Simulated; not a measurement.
Computed with an electronic-structure code, DFT PBE, scalar-relativistic, plane waves, PAW. All cells share a 420 eV cutoff and Γ-centred k meshes spaced at most about 0.3 Å⁻¹ (about 0.25 or finer for metals, 2π included). No spin polarisation.

All energies are static (0 K, no zero-point motion).

Two relaxed structures of InGe3S2:

A.

```cif
data_structure
_symmetry_space_group_name_H-M 'P-3m1'
_symmetry_Int_Tables_number 164
_cell_length_a 3.6833
_cell_length_b 3.6833
_cell_length_c 10.8649
_cell_angle_alpha 90.000
_cell_angle_beta 90.000
_cell_angle_gamma 120.000
_cell_volume 127.65
loop_
_atom_site_label
_atom_site_type_symbol
_atom_site_symmetry_multiplicity
_atom_site_Wyckoff_symbol
_atom_site_fract_x
_atom_site_fract_y
_atom_site_fract_z
_atom_site_occupancy
In1 In 1 a 0.00000 0.00000 0.00000 1
Ge1 Ge 2 d 0.33333 0.66667 0.19929 1
Ge2 Ge 1 b 0.00000 0.00000 0.50000 1
S1 S 2 d 0.33333 0.66667 0.65006 1
```

B.

```cif
data_structure
_symmetry_space_group_name_H-M 'Cmmm'
_symmetry_Int_Tables_number 65
_cell_length_a 7.4983
_cell_length_b 9.9753
_cell_length_c 3.7186
_cell_angle_alpha 90.000
_cell_angle_beta 90.000
_cell_angle_gamma 90.000
_cell_volume 278.14
loop_
_atom_site_label
_atom_site_type_symbol
_atom_site_symmetry_multiplicity
_atom_site_Wyckoff_symbol
_atom_site_fract_x
_atom_site_fract_y
_atom_site_fract_z
_atom_site_occupancy
In1 In 2 b 0.50000 0.00000 0.00000 1
Ge1 Ge 4 i 0.50000 0.28360 0.00000 1
Ge2 Ge 2 d 0.00000 0.00000 0.50000 1
S1 S 4 f 0.25000 0.25000 0.50000 1
```

**Question.** Which form is favoured at zero pressure, and by what margin per atom?

**Answer.** A is lower, by 119 meV/atom. A has space group P-3m1 (No. 164), 21.3 Å³/atom and no gap on its mesh; B has space group Cmmm (No. 65), 23.2 Å³/atom and no gap. Counting Ge or S atoms around In (for each partner element, those within 1.25 times its shortest distance or 1.15 times the sum of covalent radii, where it is the nearest in units of that sum or under 1.3), A has In 6 and B has In 2. The denser one is the lower, and pressure would at first widen the difference. In A, In has 6 Ge at 3.03 Å; Ge on a site of symmetry 3m has 3 S at 2.68 Å and 3 In at 3.03 Å; around S lie 6 Ge at 2.68 Å; 1 more site not described. In B, around In lie 2 Ge at 2.83 Å; Ge on a site of symmetry m2m is surrounded by 4 S at 2.66 Å, 1 In at 2.83 Å and 2 Ge at 2.85 Å; around S lie 4 Ge at 2.66 Å and 2 Ge at 3.12 Å; 1 more site not described. Both come from invented guesses.

In P-3m1, Cmmm an odd number of electrons in the primitive cell allows no gap without spin; a larger cell or a magnetic state could open one. Cells relaxed within their symmetry can be saddle points.
